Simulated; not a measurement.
# Migration barriers of anion vacancies in rutile crystals

Calculated with an electronic-structure code (density functional theory, PAW, plane waves); no spin–orbit coupling unless a column names it. Nudged elastic band with a climbing image, PBEsol, fixed supercells of 71 atoms, the single k point (¼, ¼, ¼) without its symmetry partners, no charge corrections. The last column is HSE06 on the PBEsol first end and highest image.

```
crystal  atom that jumps  cell charge  moment (μB)  jump of the moving atom (Å)  barrier forward (eV)  barrier back (eV)  HSE06 forward (eV)
   PbO2                O            0  0 (no spin)                         2.87                     ?                  ?                   –
   PbO2                O           +2  0 (no spin)                         2.90                  0.80               0.84                   –
   SiO2                O            0  0 (no spin)                         2.49                  4.59               4.59                5.16
   SnO2                O            0  0 (no spin)                         2.87                  1.77               1.81                   –
   SnO2                O           +2  0 (no spin)                         2.36                  1.21               1.21                1.07
   TiO2                O           +2  0 (no spin)                         2.36                  1.01               1.01                0.93
   ZnF2                F            0          1.0                         2.78                  0.65               0.66                   –
   ZnF2                F           +1  0 (no spin)                         2.34                  0.50               0.50                0.53
```

Question: Estimate the barrier for the jump of O in PbO2 (anion vacancy, charge 0).

Answer: The run gave 0.81 eV forward and 0.89 eV back.

Question: With an assumed attempt frequency of 10¹³ per second, and taking the larger of each row's two barriers, how often does the easiest jump occur at 300 K and at 1000 K?

Answer: F in ZnF2 (q = +1), 0.50 eV: 10¹³·exp(−0.50/0.02585) ≈ 4e+04 and 10¹³·exp(−0.50/0.08617) ≈ 3e+10 per second.

Each band follows one chosen jump, which needn't be the easiest path; unequal barriers mean that the two ends are different sites or relaxed differently. The one k point singles out an axis, so ends can be distorted along it. These are migration barriers alone; diffusion also needs the defect to form.

The neutral oxides show a steep fall in barrier from SiO2 through SnO2 to PbO2. Down the group, the metal-oxygen bonds become longer and weaker and the lattice softer, so the migrating oxygen loses less bonding and squeezes past its neighbours more easily. Both ZnF2 barriers lie below every oxide value, as expected for a singly charged anion bound to a divalent rather than a tetravalent cation.

Removing electrons barely changes the PbO2 barrier for jumps of nearly equal length. This suggests that the neutral vacancy's electrons occupy the low-lying, delocalised Pb 6s-derived conduction band rather than a state that must move with the vacancy. The larger drops in SnO2 and ZnF2 can't be assigned to charge alone, because the charged vacancies also take shorter jumps. HSE06 raises some barriers and lowers others, but keeps the order of the four jumps it covers. Without a charged SiO2 vacancy, the share of that crystal's high barrier due to trapped electrons remains open.

Run times: 8 timed runs behind this (PBEsol path search; inputs of 71 atoms) needed 18 to 80 s of wall time each (median 38 s), on one NVIDIA GB200 or GB300 GPU, with 8 threads of Arm Neoverse V2. Launch command of the longest: `dft run in.yaml --threads 8 --pin off --max-ram 118750MiB --runs-dir r --events-out ev --progress --plain --backend cuda --devices 0,`. The hosts were shared, so the times are rough. The program was a development build.
